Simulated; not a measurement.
# SiO2 (C2/m) at 3 levels of theory

One geometry, relaxed with PBE+D3(BJ); plane waves with PAW potentials, scalar-relativistic. No spin polarisation. Gaps are the least over mesh and band path; pressure is positive in compression, and isn't given for hybrids.

```cif
data_structure
_symmetry_space_group_name_H-M 'C2/m'
_symmetry_Int_Tables_number 12
_cell_length_a 4.6550
_cell_length_b 2.6872
_cell_length_c 4.8339
_cell_angle_alpha 90.000
_cell_angle_beta 108.829
_cell_angle_gamma 90.000
_cell_volume 57.23
loop_
_atom_site_label
_atom_site_type_symbol
_atom_site_symmetry_multiplicity
_atom_site_Wyckoff_symbol
_atom_site_fract_x
_atom_site_fract_y
_atom_site_fract_z
_atom_site_occupancy
Si1 Si 2 b 0.00000 0.50000 0.00000 1
O1 O 4 i 0.73366 0.50000 0.19997 1
```

```csv
level,cutoff (eV),k mesh,gap (eV),pressure (GPa)
PBE+D3(BJ),420,10×10×6,6.16,0.0
HSE06,420,8×8×4,8.15,-
PBEsol,420,10×10×6,6.08,-1.5
```

The cell holds layers, chains or molecules whose binding is poorly described in rows without D3.

It was reached by relaxing an invented guess, and it needn't be the stable form of this composition.

Timing: 4 of the runs behind this (inputs of 3 atoms) needed 12 s to 2.3 min of wall time each, on one thread of Intel Xeon 6975P-C (Granite Rapids). For example: PBE+D3(BJ) cell relaxation, 12 s; HSE06 single point, 2.3 min. Each time covers all that its run computed. The hosts were shared, and the program was a development build.
